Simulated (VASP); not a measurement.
System: LaN (rock salt type, first atom moved by 0.06 Å along [111]), 2 atoms in the cell.

```
CELL_PARAMETERS angstrom
0.00000 2.66000 2.66000
2.66000 0.00000 2.66000
2.66000 2.66000 0.00000
ATOMIC_POSITIONS crystal
La 0.00651 0.00651 0.00651
N 0.50000 0.50000 0.50000
```

Code and potentials: VASP, La_GW/N_GW, 900 eV. Settings: k-mesh 4×4×4 Γ-centred; Fermi–Dirac smearing of 0.05 eV; no spin polarisation; no spin–orbit coupling. For HSE06: HFSCREEN = 0.208; HFRCUT = 0; PRECFOCK = Normal.

One run gave:

```json
{"Pressure": "-2.59 GPa"}
```

```csv
atom,Fx (eV/Å),Fy (eV/Å),Fz (eV/Å)
La1,0.127,0.127,0.127
N2,-0.127,-0.127,-0.127
```

Problem. Which level of theory was it?
A. HSE06
B. PBE

Solution. A. All runs:

```
level  pressure (GPa)  rms force (eV/Å)
  PBE           -1.04             0.243
HSE06           -2.59             0.220
```

VASP prints the stress at a fixed plane-wave basis, so it holds the Pulay stress of this cutoff.

The k-mesh is coarse, so these values belong to this mesh and can lie far from the converged ones. Where the force pushes the moved atom further off its site, the soft mode may be real or faked by the k-mesh. Potentials made with PBE were used with another functional (at least in: VASP, La_GW/N_GW, 900 eV (HSE06)).

Timing: of two timed runs behind this (inputs of 2 atoms), the shorter needed 29 s of wall time and the longer 6.3 min, on 4 MPI ranks (processor not recorded). Launch command: `mpirun -n 4 vasp_std`. The hosts were shared, so the times are rough.
